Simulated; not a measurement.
# Structures of Nb$_{2}$As$_{3}$: which is lowest?

Plane-wave DFT with scalar-relativistic PAW potentials, cutoff 420 eV, Γ-centred meshes chosen by cell and gap, Gaussian smearing with energies taken to zero width. Every cell was relaxed (cell and atoms) in a run of its own, within the symmetry of its start. Functional: PBE.

Relaxed structures (starts from databases or built by putting these elements on another compound's sites):
A. Pn-3m, 10 atoms in the computed cell, a = 6.120 Å; sites (symmetry × multiplicity) Nb .-3m × 4, As -42.m × 6; start: built
B. P-3m1, 5 atoms in the computed cell, a = 4.105 Å, c = 6.561 Å; sites (symmetry × multiplicity) Nb 3m. × 2, As -3m. × 1 + 3m. × 2; start: built

Problem. Rank them by energy. Could pressure change the order?

Solution.
| structure | group | E − E(lowest) (meV/atom) | V (Å³/atom) | gap on mesh (eV) |
| --- | --- | --- | --- | --- |
| B | P-3m1 | 0.0 | 19.15 | 0.00 |
| A | Pn-3m | 394 | 22.92 | 0.00 |

B is lowest, 394 meV/atom under A. The lowest is also the densest of these, so pressure wouldn't bring one of the others in at first order. Other structures may lie lower than all of these, and vibrations aren't counted.

Timing: of two timed runs behind this (PBE cell relaxation; inputs of 5 to 10 atoms), the shorter took 91 s of wall time and the longer 1.7 min, on one thread of Intel Xeon Platinum 8375C (Ice Lake). The hosts were shared with other jobs. The program was a development build.
